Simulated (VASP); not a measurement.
InGaAs2:

```xyz
16
Lattice="0.0000 5.8600 5.8600 5.8600 0.0000 5.8600 5.8600 5.8600 0.0000" Properties=species:S:1:pos:R:3 pbc="T T T"
In    0.0000    0.0000    0.0000
In    2.9300    0.0000    2.9300
In    5.8600    2.9300    2.9300
In    5.8600    5.8600    5.8600
Ga    2.9300    2.9300    0.0000
Ga    0.0000    2.9300    2.9300
Ga    2.9300    5.8600    2.9300
Ga    2.9300    2.9300    5.8600
As    1.4650    1.4650    1.4650
As    4.3950    4.3950    1.4650
As    4.3950    1.4650    4.3950
As    7.3250    4.3950    4.3950
As    1.4650    4.3950    4.3950
As    4.3950    7.3250    4.3950
As    4.3950    4.3950    7.3250
As    7.3250    7.3250    7.3250
```

The cell comes from a database or a generator and needn't be the stable form of this composition.

- Program: VASP 6.6.1
- Task: relaxation of cell and atoms
- Functional: LDA
- Potentials or basis: VASP PAW LDA potentials, release 64 (In_d, Ga_d, As)
- Cutoff: 520 eV
- k mesh: 4 × 4 × 4
- Occupations: gaussian, width 0.03 eV
- Spin: no spin polarisation

At the start: pressure -0.4 GPa; volume 25.15 Å³/atom.

Question: How do energy, volume and symmetry change on relaxing?

Answer: Over 9 steps the energy falls by 34.4 meV/atom and the volume is 24.72 Å³/atom (-1.7 %); space group Ima2 (No. 46, to 0.05 Å).

The path:
| step | energy change (eV) | largest force (eV/Å) | pressure (GPa) | volume (Å³) |
| --- | --- | --- | --- | --- |
| 1 | 0.0000 | 1.3090 | -0.40 | 402.46 |
| 2 | -0.4308 | 0.6124 | -0.29 | 398.82 |
| 3 | -0.5401 | 0.2438 | -0.01 | 395.76 |
| 4 | -0.5403 | 0.2369 | -0.03 | 395.90 |
| 5 | -0.5490 | 0.0641 | 0.01 | 395.48 |
| 6 | -0.5495 | 0.0548 | 0.02 | 395.34 |
| 7 | -0.5502 | 0.0213 | -0.02 | 395.57 |
| 8 | -0.5502 | 0.0210 | -0.01 | 395.57 |
| 9 | -0.5503 | 0.0081 | 0.00 | 395.46 |

Final structure:
```xyz
16
Lattice="-0.0028 5.8304 5.8167 5.8304 -0.0028 5.8167 5.8276 5.8276 0.0000" Properties=species:S:1:pos:R:3 pbc="T T T"
In    5.8314   11.6514    5.8170
In    2.9124    5.8290    8.7158
In    5.8262    8.7428    8.7158
In    5.8210    5.8342    5.8170
Ga    2.9132    8.7420    5.8185
Ga    5.8290    2.9124    8.7245
Ga    8.7428    5.8262    8.7245
Ga    8.7392    8.7436    5.8185
As    1.4565    1.5727    1.4534
As    4.2549    4.3711    1.4534
As    4.3112    1.5164    4.4252
As    7.3468    4.3084    4.4252
As    1.5100    4.3176    4.3090
As    4.3148    7.3404    4.3090
As    4.3711    4.2549    7.2701
As    7.4004    7.2841    7.2701
```

The LDA cell relaxation behind this (16 atoms in its input) needed 59 min on one MPI rank of AMD EPYC 9R45 (Zen 5). Command: `mpirun -np 1 vasp_std > vasp.out`. The host was shared with other jobs, which can slow a run.
